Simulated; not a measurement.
**SrBr2: a single-point run**

The task is a single-point run on SrBr2. The structure is shown as the input types it. The cell is built on a prototype (fluorite) and needn't be the phase found in nature.

Computed with an electronic-structure code (density functional or hybrid calculation with the settings of its input, plane waves (as first typed), unless a step's input says otherwise).

3 further runs of the same task are left out: 3 that didn't finish.

### 1 The system as given

It takes space group Fm-3m (No. 225, cubic). The conventional cell has a = 7.405 Å, b = 7.405 Å, c = 7.405 Å, α = 90.00°, β = 90.00°, γ = 90.00°. Sr (site symmetry m-3m) has 8 Br at 3.21 Å as nearest neighbours. Br (site symmetry -43m) has 4 Sr at 3.21 Å as nearest neighbours.

Structure file:

```cif
data_structure
_symmetry_space_group_name_H-M 'Fm-3m'
_symmetry_Int_Tables_number 225
_cell_length_a 7.4051
_cell_length_b 7.4051
_cell_length_c 7.4051
_cell_angle_alpha 90.000
_cell_angle_beta 90.000
_cell_angle_gamma 90.000
_cell_volume 406.07
loop_
_atom_site_label
_atom_site_type_symbol
_atom_site_symmetry_multiplicity
_atom_site_Wyckoff_symbol
_atom_site_fract_x
_atom_site_fract_y
_atom_site_fract_z
_atom_site_occupancy
Sr1 Sr 4 a 0.00000 0.00000 0.00000 1
Br1 Br 8 c 0.25000 0.75000 0.75000 1
```

### 2 Input and run

input.yaml reads:

```yaml
crystal:
  lattice:
    - [0.0, 3.702565593, 3.702565593]
    - [3.702565593, 0.0, 3.702565593]
    - [3.702565593, 3.702565593, 0.0]
  atoms:
    - { symbol: Sr, position: [0.0, 0.0, 0.0] }
    - { symbol: Br, position: [0.25, 0.25, 0.25] }
    - { symbol: Br, position: [0.75, 0.75, 0.75] }
kpoints:
  mp_grid: { grid: [4, 4, 4] }
hamiltonian:
  xc: hse06
scf:
  occupations: { method: fixed }
  n_extra_bands: 4
  convergence: { dr2_threshold: 1.0 }
  max_iter: 83
output:
  forces: true
  stress: true
  eigenvalues: true
```

The run is started by

```console
$ dft run input.yaml --threads 4 --pin off --max-ram 3686MiB --backend cpu --events-out ev --progress --plain --runs-dir out
```

**Question.** How will this run end, and is anything wrong with its input?

The program finished normally, with warnings (force scf threshold loose, stress exchange threshold loose, stress scf threshold loose). Its log warns: «scf.convergence.dr2_threshold = 1e0 eV is looser than this run's default, which is 1e-7 eV or tighter. The error in the forces grows as the threshold's square root ...»

The threshold asked is loose, but the program put off the close and ended at dr2 = 3.9e-9, so little accuracy was lost here.

The test: delete scf.convergence.dr2_threshold (the default then holds).

Timing: two timed runs behind this (inputs of 3 atoms) took 15 s of wall time each, on 4 threads of Arm Neoverse N1. For example: HSE06 single point, 15 s. The hosts were shared, so the times are rough. The program was a development build.
